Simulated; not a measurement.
The calculation used DFT PBE, scalar-relativistic, plane waves, PAW. All cells share a 420 eV cutoff and Γ-centred k meshes spaced at most about 0.3 Å⁻¹ (about 0.25 or finer for metals, 2π included). Spin is collinear.

All energies are static (0 K, no zero-point motion).

Two forms of ScTiTe3 were relaxed alike.

A. (parallel moments up to 2.1 μB)

Space group R-3m:H (No. 166). a = 6.862 Å, b = 6.862 Å, c = 12.031 Å, α = 90.00°, β = 90.00°, γ = 120.00°
| atom | site | symmetry | x | y | z |
| --- | --- | --- | --- | --- | --- |
| Sc | 3a | -3m | 0.0000 | 0.0000 | 0.0000 |
| Ti | 3b | -3m | 0.3333 | 0.6667 | 0.1667 |
| Te | 9d | .2/m | 0.1667 | 0.3333 | 0.8333 |

B. (parallel moments up to 0.6 μB)

Space group Pm-3m (No. 221). a = 5.333 Å, b = 5.333 Å, c = 5.333 Å, α = 90.00°, β = 90.00°, γ = 90.00°
```csv
atom,site,symmetry,x,y,z
Sc,1a,m-3m,0.0000,0.0000,0.0000
Ti,1b,m-3m,0.5000,0.5000,0.5000
Te,3c,4/mm.m,0.5000,0.5000,0.0000
```

Task: Which would you expect to be lower, and how large is the difference?

Result: B is lower, by 160 meV/atom. A has space group R-3m (No. 166), 32.7 Å³/atom and no gap on its mesh; B has the cubic perovskite type, space group Pm-3m (No. 221), 30.3 Å³/atom and no gap. Counting Te atoms around Sc and Ti (those within 1.25 times the shortest such distance or 1.15 times the sum of covalent radii; the shortest distance is added where it is long for a bond), A has Sc 6, Ti 6 and B has Sc 12 from 3.8 Å, Ti 6. The denser one is the lower, and pressure would at first widen the difference. Both come from invented guesses.

These runs have no spin–orbit coupling, which can matter for Te. Another magnetic order may lie lower. Cells relaxed within their symmetry can be saddle points.
